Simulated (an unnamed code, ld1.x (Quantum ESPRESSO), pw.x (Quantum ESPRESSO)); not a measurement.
From atom to crystal: ultrasoft potential for Nb (Z = 41)

ld1.x (Quantum ESPRESSO) 7.5 input, shortened:

```
&input
   title='Nb', zed=41., rel=1, dft='PBE', iswitch=3,
   config='[Kr] 4d4 5s1 5p0'
 /
 &inputp
   pseudotype=3, tm=.true., lloc=-2, rcloc=3.60,
   nlcc=.false.,
   which_augfun='PSQ', rmatch_augfun_nc=.true.
 /
6
5S  1  0   1.00   0.00  3.45  3.75  0.0
5S  1  0   0.00   0.35  3.45  3.75  0.0
4P  2  1   6.00   0.00  2.05  2.85  0.0
5P  3  1   0.00   0.00  2.05  2.85  0.0
4D  3  2   4.00   0.00  2.20  2.50  0.0
4D  3  2   0.00   0.65  2.20  2.50  0.0
 &test
   configts(1)='4p6 4d4 5s1 5p0'
 /
```

Crystal test: fcc Nb in pw.x 7.5, no spin, 13³ k-points, Fermi–Dirac smearing 0.01 Ry, cutoffs 40/320 Ry. The reference is all-electron LAPW (unnamed code) with the same functional, mesh and smearing; V0 and B0 come from Birch–Murnaghan fits to the pressures at five volumes. Errors are pseudo minus all-electron; Δ is the rms difference of the E(V) curves that follow from these fits, minima aligned, over ±6 % about the mean V0. Mesh and smearing are coarse, so the numbers serve the comparison and aren't converged zero-temperature values; the lattice is a test structure that the element need not adopt.

All-electron: a0 = 4.221 Å (V0 = 18.81 Å³/atom), B0 = 163.2 GPa.

Problem. How far does the potential miss the all-electron equation of state?

Solution. mean pressure error (GPa): +15.90. The pressure does not cross zero within the volumes sampled, so no fit is given. The largest radius (3.75 bohr) exceeds half the bond length (2.82 bohr), so the spheres overlap, which is one possible source of error among others. This is a poor potential for the solid. Atomic configuration tests: test run stopped at test 5 of 7 (negative rho), 2 before it not solved.

```json
{"V (Å³/atom)": "17.835", "P all-electron (GPa)": "9.53", "P pseudo (GPa)": "29.91"}
{"V (Å³/atom)": "18.305", "P all-electron (GPa)": "4.63", "P pseudo (GPa)": "22.46"}
{"V (Å³/atom)": "18.774", "P all-electron (GPa)": "0.27", "P pseudo (GPa)": "15.84"}
{"V (Å³/atom)": "19.243", "P all-electron (GPa)": "-3.60", "P pseudo (GPa)": "10.06"}
{"V (Å³/atom)": "19.713", "P all-electron (GPa)": "-7.05", "P pseudo (GPa)": "4.99"}
```

Problem. At the middle volume, how do free energy and pressure move when the wave cutoff is lowered (ecutrho held at 320 Ry)?

Solution.

| cutoff (Ry) | shift of F (meV/atom) | shift of P (GPa) |
| --- | --- | --- |
| 18 | +47.8 | +0.37 |
| 24 | +13.5 | -0.45 |
| 32 | +1.7 | +0.08 |

The run at the middle volume (84 k-points, 10 iterations) took about 9.4 s on one core of a shared host (Neoverse-V2, 96 threads, 742 GiB, load 14).
